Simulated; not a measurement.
# Two self-consistent states of CrO2, rutile type

Aim: solve CrO2, rutile type (a structure type of another compound, with these elements put in) from each of its saved states, at one geometry and mesh, and see which is lowest and how they differ.

All numbers below are computed with an electronic-structure code (DFT, PBE, with U_eff = 2.41 eV on Cr d, plane waves, PAW).

## Step 1: The cell

It takes space group P4_2/mnm (No. 136, tetragonal). Conventional cell: a = 4.583 Å, b = 4.583 Å, c = 3.013 Å, α = 90.00°, β = 90.00°, γ = 90.00°. Cr (site symmetry mmm) has 6 O at 1.97 Å as nearest neighbours. O (site symmetry m2m) is surrounded by 3 Cr at 1.97 Å.

Symmetry-reduced, conventional setting; the input below types the cell that was run:

```cif
data_structure
_symmetry_space_group_name_H-M 'P4_2/mnm'
_symmetry_Int_Tables_number 136
_cell_length_a 4.5831
_cell_length_b 4.5831
_cell_length_c 3.0127
_cell_angle_alpha 90.000
_cell_angle_beta 90.000
_cell_angle_gamma 90.000
_cell_volume 63.28
loop_
_atom_site_label
_atom_site_type_symbol
_atom_site_symmetry_multiplicity
_atom_site_Wyckoff_symbol
_atom_site_fract_x
_atom_site_fract_y
_atom_site_fract_z
_atom_site_occupancy
Cr1 Cr 2 a 0.00000 0.00000 0.00000 1
O1 O 4 f 0.30400 0.30400 0.00000 1
```

The states: A, no atom with a moment over 0.3 μB (no spin polarisation); B, Cr1 up, Cr2 up (collinear spin). Each run reads its own saved solution as saved_state.

## Step 2: Run from state A

Input file input.yaml:

```yaml
crystal:
  lattice:
    - [4.58310102, 0.0, 0.0]
    - [0.0, 4.58310102, 0.0]
    - [0.0, 0.0, 3.01270914]
  atoms:
    - { symbol: Cr, position: [0.0, 0.0, 0.0] }
    - { symbol: Cr, position: [0.5, 0.5, 0.5] }
    - { symbol: O, position: [0.304, 0.304, 0.0] }
    - { symbol: O, position: [0.696, 0.696, 0.0] }
    - { symbol: O, position: [0.804, 0.196, 0.5] }
    - { symbol: O, position: [0.196, 0.804, 0.5] }
kpoints:
  mp_grid: { grid: [4, 4, 6], shift: [0.0, 0.0, 0.5] }
magnetization:
  spin_polarized: false
scf:
  occupations: { method: fermi_dirac }
  lower_state_search: "off"
  max_iter: 200
hamiltonian:
  pseudopotentials: { kind: paw }
  xc: pbe
  hubbard:
    sites: [{ species: Cr, l: d, u_eff: 2.41 }]
    projectors: all-electron-ortho-atomic
basis:
  ecutwfc: 420
  fft_grid_basis: typed
output:
  forces: true
  stress: true
  eigenvalues: true
  bader: true
  populations: true
  elf: true
  write_potential: true
  volumetric_format: npy
  dos:
    e_range: [-12, 8]
    de: 0.05
    projected: { site_lists: { Cr: [Cr], O: [O] } }
checkpoint:
  read: saved_state
```

The log of the run, shortened:

```text
Warning: checkpoint.read: basis.xc_grid differs: saved 1, current 2 (points along each axis for each point of the dense box; where the key is left out runs that use forces, runs that use the stress, dielectric runs by a finite field, finite-displacement phonons, runs of [...]
Warning: RAYON_NUM_THREADS=1 ignored (pool sized by the plan → 1); use --threads N
Cr: projections on atomic orbitals take those of the free atom [Ne] 3s2 3p6 3d5 4s1, of charge +0.00 (hamiltonian.pseudopotentials.projection_atoms); the dataset's partial waves leave at most 7.0e-7 of an orbital's norm unspanned inside its sphere
O: projections on atomic orbitals take those of the free atom [He] 2s2 2p4, of charge +0.00 (hamiltonian.pseudopotentials.projection_atoms); the dataset's partial waves leave at most 1.9e-8 of an orbital's norm unspanned inside its sphere
[...]
Pseudopotentials: kind: paw
Pseudopotential: Cr, paw, valence charge 14, recommended cutoff 420 eV (normal), Cr.paw
Pseudopotential: O, paw, valence charge 6, recommended cutoff 420 eV (normal), O.paw
Functional definition: PBE
[...]
Crystal: 6 atoms, lattice volume = 63.281 Å³
Basis set: ecut = 420 eV, 1219 PW (Γ), exchange–correlation on 64×64×48 points (8 copies of the dense FFT grid, shifted against one another)
Bands: 32, of which v1, the nominal top of the filled ones, is band 26 counted from 1 (25 counted from 0)
Symmetry: 16 space group operations
Space group: P42/mnm (ITA 136), of the structure as read, at distance tolerance 4.0e-5 Å
k-points: 18 of 96
[...]
the search or the solves at the SCF's close seem to have found levels that the self-consistency loop had missed (the run counts 1). By its estimate they hold under 1e-12 electrons; where the run keeps them, the occupations were computed again with them
[...]
SCF converged after 11 iterations
Free energy (F): -9019.310784 eV
[...]
E sigma→0 (E₀):  -9019.185323 eV
Entropy (-TS):   -0.250921 eV (-41.820 meV/atom)
Fermi energy:    9.213211 eV
[...]
--- Forces (eV/Å), atoms counted from 1 ---
  atom   1  Cr     0.00000000    -0.00000000     0.00000000
  atom   2  Cr     0.00000000     0.00000000     0.00000000
  atom   3  O      0.03260803     0.03260803     0.00000000
  atom   4  O     -0.03260803    -0.03260803     0.00000000
  atom   5  O      0.03260803    -0.03260803     0.00000000
  atom   6  O     -0.03260803     0.03260803     0.00000000
[...]
--- Stress (GPa, compression-positive) ---
      -16.322009       0.000000       0.000000
        0.000000     -16.322009       0.000000
        0.000000       0.000000     -36.149189
  P = ⅓ Tr σ = -22.9311 GPa (-229.311 kbar)
--- Band table (eV; the first three rows and the last of 18) ---
[...]
Occupation matrices written to <dir>
--- Löwdin populations: 6 sites ---
  site symbol       q [e]
     0     Cr     12.7485
     1     Cr     12.7485
     2      O      6.5736
     3      O      6.5736
     4      O      6.5736
     5      O      6.5736
  spilling = 0.004012 (of n_electrons = 52.000000)
--- Bader charges: 6 sites ---
  site symbol  charge [e]  shift [e]
     0     Cr      1.9402     0.0021
     1     Cr      1.9402     0.0021
     2      O     -0.9701     0.0011
     3      O     -0.9701     0.0011
     4      O     -0.9701     0.0011
     5      O     -0.9701     0.0011
  estimated error of the sums over rays = 4.5e-4 e
```

Wall time 53 s (1 thread of an x86-64 CPU, shared host); peak memory 0.43 GiB.

## Step 3: State A: levels and charges

States per cell by energy window, from dos.tsv and pdos.tsv (tetrahedra; eV from the Fermi level):

| from | to | total | Cr d | O p |
| --- | --- | --- | --- | --- |
| -7.0 | -6.0 | 1.19 | 0.25 | 0.87 |
| -6.0 | -5.0 | 6.23 | 1.57 | 4.45 |
| -5.0 | -4.0 | 4.38 | 1.13 | 3.12 |
| -4.0 | -3.0 | 5.42 | 0.86 | 4.40 |
| -3.0 | -2.0 | 4.97 | 0.90 | 4.00 |
| -2.0 | -1.0 | 1.82 | 0.17 | 1.63 |
| -1.0 | 0.0 | 3.81 | 3.23 | 0.51 |
| 0.0 | 1.0 | 6.93 | 5.19 | 1.53 |

The bands computed are complete only to about 1.7 eV above the Fermi level.

By element, from the tables in the log (a charge is positive for electrons lost): Löwdin charges also hold the electrons that the projection spills.

| element | atoms | Bader charge (e) | Bader volume (Å³) | Löwdin charge (e) |
| --- | --- | --- | --- | --- |
| Cr | 2 | +1.94 | 7.8 | +1.25 |
| O | 4 | -0.97 | 11.9 | -0.57 |

Löwdin charges rest on a small set of atomic orbitals that misses 0.4 % of the electrons, so they need not add up to the cell's charge and can differ from Bader's even in sign.

Eigenvalues of the corrected shells' occupation matrices:

| atom | shell | spin | eigenvalues |
| --- | --- | --- | --- |
| Cr1 | d | each | 0.30 0.36 0.42 0.46 0.65 |
| Cr2 | d | each | 0.30 0.36 0.42 0.46 0.65 |

## Step 4: State B: the run

input.yaml, as its differences from that of step 2:

```diff
@@ -6,4 +6,4 @@
   atoms:
-    - { symbol: Cr, position: [0.0, 0.0, 0.0] }
-    - { symbol: Cr, position: [0.5, 0.5, 0.5] }
+    - { symbol: Cr, position: [0.0, 0.0, 0.0], spin: 3.0 }
+    - { symbol: Cr, position: [0.5, 0.5, 0.5], spin: 3.0 }
     - { symbol: O, position: [0.304, 0.304, 0.0] }
@@ -14,4 +14,15 @@
   mp_grid: { grid: [4, 4, 6], shift: [0.0, 0.0, 0.5] }
+  band_path:
+    path:
+      - [0.0, 0.0, 0.0]
+      - [0.0, 0.5, 0.0]
+      - [0.5, 0.5, 0.0]
+      - [0.0, 0.0, 0.0]
+      - [0.0, 0.0, 0.5]
+      - [0.0, 0.5, 0.5]
+      - [0.5, 0.5, 0.5]
+      - [0.0, 0.0, 0.5]
+    npoints: 7
 magnetization:
-  spin_polarized: false
+  spin_polarized: true
 scf:
```

The log of the run, shortened:

```text
Warning: checkpoint.read: basis.xc_grid differs: saved 1, current 2 (points along each axis for each point of the dense box; where the key is left out runs that use forces, runs that use the stress, dielectric runs by a finite field, finite-displacement phonons, runs of [...]
Warning: RAYON_NUM_THREADS=1 ignored (pool sized by the plan → 1); use --threads N
Cr: projections on atomic orbitals take those of the free atom [Ne] 3s2 3p6 3d5 4s1, of charge +0.00 (hamiltonian.pseudopotentials.projection_atoms); the dataset's partial waves leave at most 7.0e-7 of an orbital's norm unspanned inside its sphere
O: projections on atomic orbitals take those of the free atom [He] 2s2 2p4, of charge +0.00 (hamiltonian.pseudopotentials.projection_atoms); the dataset's partial waves leave at most 1.9e-8 of an orbital's norm unspanned inside its sphere
[...]
[... 2 set-up lines as earlier in the session ...]
[...]
  atom   4  O     -0.08651703    -0.08651703     0.00000000
  atom   5  O      0.08651703    -0.08651703     0.00000000
  atom   6  O     -0.08651703     0.08651703     0.00000000
[...]
--- Stress (GPa, compression-positive) ---
      -12.666653       0.000000       0.000000
        0.000000     -12.666653       0.000000
        0.000000       0.000000     -13.881883
  P = ⅓ Tr σ = -13.0717 GPa (-130.717 kbar)
--- Band table (eV; the first three rows and the last of 36) ---
[...]
Occupation matrices written to <dir>
--- Löwdin populations: 6 sites ---
  site symbol       q [e]    m [muB]
     0     Cr     12.6347     2.5338
     1     Cr     12.6347     2.5338
     2      O      6.6209    -0.2912
     3      O      6.6209    -0.2912
     4      O      6.6209    -0.2912
     5      O      6.6209    -0.2912
  spilling = 0.004748 (of n_electrons = 52.000000)
--- Bader charges: 6 sites ---
  site symbol  charge [e]  shift [e]    m [muB]
     0     Cr      1.9743     0.0021     2.4236
     1     Cr      1.9743     0.0021     2.4236
     2      O     -0.9872     0.0010    -0.2118
     3      O     -0.9872     0.0010    -0.2118
     4      O     -0.9872     0.0010    -0.2118
     5      O     -0.9872     0.0010    -0.2118
  estimated error of the sums over rays = 5.4e-4 e
```

Run time: 60 s. Hardware: 1 thread of an x86-64 CPU, shared host; peak memory 0.51 GiB.

## Step 5: State B: levels and charges

States per cell by energy window, from dos.tsv and pdos.tsv (tetrahedra; eV from the Fermi level):

| from | to | total | up | down | Cr d | O p |
| --- | --- | --- | --- | --- | --- | --- |
| -7.0 | -6.0 | 0.35 | 0.35 | 0.00 | 0.13 | 0.21 |
| -6.0 | -5.0 | 3.54 | 2.25 | 1.29 | 1.01 | 2.39 |
| -5.0 | -4.0 | 5.06 | 2.41 | 2.65 | 1.41 | 3.52 |
| -4.0 | -3.0 | 5.82 | 2.76 | 3.06 | 1.39 | 4.25 |
| -3.0 | -2.0 | 5.34 | 2.72 | 2.62 | 1.45 | 3.77 |
| -2.0 | -1.0 | 5.19 | 2.86 | 2.33 | 1.80 | 3.27 |
| -1.0 | 0.0 | 2.68 | 2.63 | 0.05 | 0.83 | 1.77 |
| 0.0 | 1.0 | 2.02 | 2.02 | 0.00 | 0.74 | 1.21 |
| 1.0 | 2.0 | 0.30 | 0.30 | 0.00 | 0.21 | 0.05 |
| 2.0 | 3.0 | 3.78 | 1.47 | 2.31 | 3.06 | 0.50 |
| 3.0 | 4.0 | 6.52 | 2.04 | 4.48 | 4.85 | 1.35 |
| 4.0 | 5.0 | 2.54 | 0.19 | 2.34 | 1.72 | 0.66 |

By element, from the tables in the log (a charge is positive for electrons lost): Löwdin charges also hold the electrons that the projection spills.

| element | atoms | Bader charge (e) | Bader volume (Å³) | Löwdin charge (e) | Bader moment, size (μB) |
| --- | --- | --- | --- | --- | --- |
| Cr | 2 | +1.97 | 7.7 | +1.37 | 2.42 |
| O | 4 | -0.99 | 12.0 | -0.62 | 0.21 |

Löwdin charges rest on a small set of atomic orbitals that misses 0.5 % of the electrons, so they need not add up to the cell's charge and can differ from Bader's even in sign.

Eigenvalues of the corrected shells' occupation matrices:

| atom | shell | spin | eigenvalues |
| --- | --- | --- | --- |
| Cr1 | d | up | 0.39 0.42 0.72 0.86 0.97 |
| Cr1 | d | down | 0.08 0.12 0.12 0.28 0.28 |
| Cr2 | d | up | 0.39 0.42 0.72 0.86 0.97 |
| Cr2 | d | down | 0.08 0.12 0.12 0.28 0.28 |

The main site moments: Cr1 up, Cr2 up.

## Step 6: Comparison

| state | free energy (meV/atom) | largest site moment (μB) | size of the net moment (μB/cell) | gap (eV) | pressure (GPa) | largest force (eV/Å) | SCF cycles |
| --- | --- | --- | --- | --- | --- | --- | --- |
| A | 546.6 | – | – | metal | -22.9 | 0.05 | 11 |
| B | 0.0 | 2.09 | 4.00 | half-metal | -13.1 | 0.12 | 8 |

State B wins by 546.6 meV per atom over A. They differ in kind: A is a metal, B is a half-metal. At the same volume their pressures differ by 9.9 GPa, the state with the larger moments having the higher pressure, so it wants the larger volume. Not all runs allow spin: where it is off, the gap in energy is mostly the cost of forbidding moments, not two ends of one search.

Keep in mind: the k mesh is coarse for a cell without a gap.
